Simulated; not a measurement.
# InSb (zincblende type): a single-point run

Aim: a sound single-point run of InSb (zincblende type). The structure is shown as the input types it.

Computed with an electronic-structure code (DFT, PBE, all-electron LAPW, scalar-relativistic, unless a step's input says otherwise).

1 further run of the same task is left out (set aside as unsound or not needed).

### 1 The system as given

Symmetry: Cm, No. 8, monoclinic system. Conventional cell: a = 4.302 Å, b = 2.484 Å, c = 2.484 Å, α = 90.00°, β = 125.26°, γ = 90.00°. In (site symmetry m) has 4 Sb at 1.50 to 1.54 Å as nearest neighbours. Sb (site symmetry m) is surrounded by 4 In at 1.50 to 1.54 Å.

Cell or atoms stand a little off a more symmetric structure (F-43m at a tolerance of 0.3 Å), so results at this geometry aren't those of that ideal crystal.

As a file:

```cif
data_structure
_symmetry_space_group_name_H-M 'P 1'
_symmetry_Int_Tables_number 1
_cell_length_a 2.4837
_cell_length_b 2.4837
_cell_length_c 2.4837
_cell_angle_alpha 60.000
_cell_angle_beta 60.000
_cell_angle_gamma 60.000
_cell_volume 10.83
loop_
_atom_site_label
_atom_site_type_symbol
_atom_site_fract_x
_atom_site_fract_y
_atom_site_fract_z
_atom_site_occupancy
In1 In 0.00000 0.00000 0.00000 1
Sb1 Sb 0.25000 0.25000 0.26065 1
```

### 2 Running it

input.yaml

```yaml
crystal:
  lattice:
    - [0.0, 1.75620724, 1.75620724]
    - [1.75620724, 0.0, 1.75620724]
    - [1.75620724, 1.75620724, 0.0]
  atoms:
    - { symbol: In, position: [0.0, 0.0, 0.0] }
    - { symbol: Sb, position: [0.25, 0.25, 0.2606531009] }
kpoints:
  mp_grid: { grid: [9, 9, 9] }
scf:
  occupations: { method: fermi_dirac, width: 0.05 }
  max_iter: 100
hamiltonian:
  xc: pbe
  pseudopotentials: { kind: all_electron, lapw: { basis_error: 0.0005 } }
output:
  forces: true
  stress: true
  eigenvalues: true
```

Started as:

```sh
> dft run input.yaml --threads 1 --pin off --max-ram 2048MiB --backend cpu --events-out ev --progress --plain --runs-dir out
```

**Question.** How will this run end, and is anything wrong with its input?

This run ends as converged. It gives a pressure of 4736 GPa and a largest force of 11.0 eV/Å, which is large; a structure far from rest gives such values too, whatever the setting.

A unit slip has squeezed all distances to about half. The shortest distance in the input is 1.50 Å, between atoms 1 (In) and 2 (Sb).

What to do: give the lengths in the unit that the input reads.

Timing: of two timed runs behind this (inputs of 2 atoms), the shorter took 2.2 min of wall time and the longer 5.9 min, on one thread (processor not recorded). The program was a development build.
